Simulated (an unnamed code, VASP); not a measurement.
# Te2Pt: VASP beside the unnamed code

File INCAR:

```
PREC = Accurate ; ENCUT = 520
EDIFF = 1E-7 ; ISMEAR = 0
SIGMA = 0.02 ; LREAL = F
LASPH = T ; NELM = 60
ALGO = Fast ; ISIF = 2
LWAVE = F ; LCHARG = T
LDIPOL = T ; IDIPOL = 3
DIPOL = 0.5 0.5 0.500 ; GGA = PE
IVDW = 12 ; LELF = T
LVHAR = T ; LVACPOTAV = T
NBANDS = 18
```

File KPOINTS:

```
Automatic mesh
0
Gamma
  9 9 1
```

POSCAR

```
Te2Pt
1.0
    3.8140000000      0.0000000000      0.0000000000
   -1.9070000000      3.3030208900      0.0000000000
    0.0000000000      0.0000000000     32.0000000000
Pt Te
1 2
Direct
    0.0000000000      0.0000000000      0.5000000000
    0.3333333333      0.6666666667      0.5405781250
    0.6666666667      0.3333333333      0.4594218750
```

Input for the unnamed code:

```yaml
crystal:
  lattice:
    - [3.814, 0.0, 0.0]
    - [-1.907, 3.30302089, 0.0]
    - [0.0, 0.0, 32.0]
  atoms:
    - { symbol: Pt, position: [0.0, 0.0, 0.5] }
    - { symbol: Te, position: [0.3333333333, 0.6666666667, 0.540578125] }
    - { symbol: Te, position: [0.6666666667, 0.3333333333, 0.459421875] }
  periodic: [true, true, false]
basis:
  ecutwfc: 420
kpoints:
  mp_grid: { grid: [9, 9, 1] }
hamiltonian:
  xc: pbe
  dispersion: d3bj
scf:
  occupations: { method: gaussian, width: 0.02 }
output:
  forces: true
  stress: true
  eigenvalues: true
```

Alike in both runs: task single point; functional PBE; dispersion D3(BJ); k mesh 9 × 9 × 1; occupations gaussian, width 0.02 eV; no spin polarisation.

|  | VASP | unnamed code |
| --- | --- | --- |
| version | VASP 6.6.1 | unnamed code |
| potentials or method | VASP PAW PBE potentials, release 64 (Pt, Te) | scalar-relativistic, plane waves, PAW |
| plane-wave cutoff (eV) | 520 | 420 |
| valence electrons in the cell | 22 | 50 |

|  | VASP | unnamed code | unnamed code less VASP |
| --- | --- | --- | --- |
| gap on the k mesh at the Fermi level (eV) | 0.76 | 0.76 | -0.001 |
| least direct gap on the mesh (eV) | 1.20 | 1.22 | +0.022 |
| rms of the force components (eV/Å) | 1.317 | 1.327 | +0.0090 |

Atom by atom the forces differ by 0.009 eV/Å (rms over components). The two sets of potentials don't hold the same shells in valence.

Caveats: spin-orbit coupling is left out, which moves the levels of the heavy elements.

How long it took:

- unnamed code: 8.9 s of wall time on 1 thread of an Arm Neoverse V2, started by `dft run input.yaml --threads 1 --pin off --max-ram 3072MiB --backend cpu --events-out ev --progress --plain --runs-dir out`.

Each time is that of a single run on a host shared with other jobs, which can slow it. A time includes anything else that the run computed. The unnamed code was a development build. These times show the scale of the cost.
